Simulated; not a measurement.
**BeS2 under compression: one row to predict**

The structure comes from a proposed guess, relaxed at this level; another structure or a mixture of phases may lie lower.

Computed with an electronic-structure code, DFT PBE, scalar-relativistic, plane waves, PAW. Plane waves to 420 eV, a 6×6×6 mesh through Γ for the 6-atom cell and 0.02 eV Gaussian smearing; no spin polarisation.

```cif
data_structure
_symmetry_space_group_name_H-M 'P-42_1m'
_symmetry_Int_Tables_number 113
_cell_length_a 4.6759
_cell_length_b 4.6759
_cell_length_c 5.8907
_cell_angle_alpha 90.000
_cell_angle_beta 90.000
_cell_angle_gamma 90.000
_cell_volume 128.79
loop_
_atom_site_label
_atom_site_type_symbol
_atom_site_symmetry_multiplicity
_atom_site_Wyckoff_symbol
_atom_site_fract_x
_atom_site_fract_y
_atom_site_fract_z
_atom_site_occupancy
Be1 Be 2 a 0.00000 0.00000 0.00000 1
S1 S 4 e 0.84012 0.34012 0.19588 1
```

The cell was set to several volumes, with shape and atoms relaxed at each where symmetry leaves them free. Pressure is positive in compression, and energies count from the lowest row.

```
row  V (Å³/atom)  P (GPa)  ΔE (meV/atom)  gap on mesh (eV)
  1       18.890     1.09            6.3              2.13
  2       19.534        ?              ?                 ?
  3       20.178     0.32            1.2              2.31
  4       20.822     0.18            0.3              2.37
  5       21.466     0.01            0.0              2.41
  6       22.110    -0.04            0.1              2.45
  7       22.753    -0.07            0.4              2.48
  8       23.612    -0.11            0.9              2.51
```

Question: Find B = −V·ΔP/ΔV from rows 4 and 6 and from rows 1 and 3, and from the two its slope B′ and its value B0 at zero pressure.

Answer: Rows 4 and 6 give −(20.822 + 22.110)/2 × (-0.04 − (0.18))/(22.110 − 20.822) = 3.7 GPa at a mean pressure of 0.07 GPa. Rows 1 and 3 give −(18.890 + 20.178)/2 × (0.32 − (1.09))/(20.178 − 18.890) = 11.7 GPa at a mean pressure of 0.71 GPa. So B′ = (11.7 − 3.7)/(0.71 − (0.07)) = 12.50 and B0 = 3.7 − 12.50 × (0.07) = 2.8 GPa. A third-order Birch–Murnaghan fit to all the energies gives B0 = 3.0 GPa and B′ = 18.7.

Question: Estimate the pressure and energy of row 2.

Answer: From row 5, V0 = 21.466 × (1 + (0.01)/2.8) = 21.543 Å³/atom. Murnaghan's form P = (B0/B′)·[(V0/V)^B′ − 1] gives (2.8/12.50) × [(21.543/19.534)^12.50 − 1] = 0.54 GPa; the computed pressure is 0.66 GPa, so the estimate is off by -0.12 GPa. The work of compression from row 3, with the mean of the two pressures, gives ΔE = 1.2 + (0.54 + 0.32)/2 × (20.178 − 19.534)/160.2 × 1000 = 2.9 meV/atom (1 eV/Å³ = 160.2 GPa); the computed value is 3.0 meV/atom.

Question: Fit the gap against pressure through the other rows and estimate it at the computed pressure of row 2.

Answer: Over the 7 rows the mean pressure is 0.1971 GPa and the mean gap is 2.380 eV. The sums of products of deviations are S_xx = 1.07 and S_xy = -0.3205, so the slope is -0.3205/1.07 = -0.2995 (r = -0.98, rms misfit 0.02 eV). At 0.66 GPa the line gives 2.380 + (-0.2995) × (0.66 − 0.1971) = 2.24 eV. The computed value is 2.23 eV, so the line is off by +0.01 eV, no more than the largest miss among the fitted rows (0.04 eV).

Weakly bound directions are ill-defined at this level, which has no dispersion term. Kohn–Sham gaps at this level usually fall short of measured ones. All volumes keep the k mesh of the relaxed cell. A later test with randomly moved atoms came back to the same energy, though modes that don't fit the test's cell weren't probed.

Wall times with 6 atoms in the input, where recorded: PBE fixed-volume relaxation (7 runs), 30 to 41 s each; PBE cell relaxation (2 runs), 13 to 80 s each. They ran on one thread of Intel Xeon at 2.7 GHz. Launch command: `dft run input.yaml --threads 1 --pin off --max-ram 2560MiB --backend cpu --events-out ev --progress --plain --runs-dir out`. This isn't a like-for-like benchmark. The hosts were shared, so the times are rough. The program was a development build.
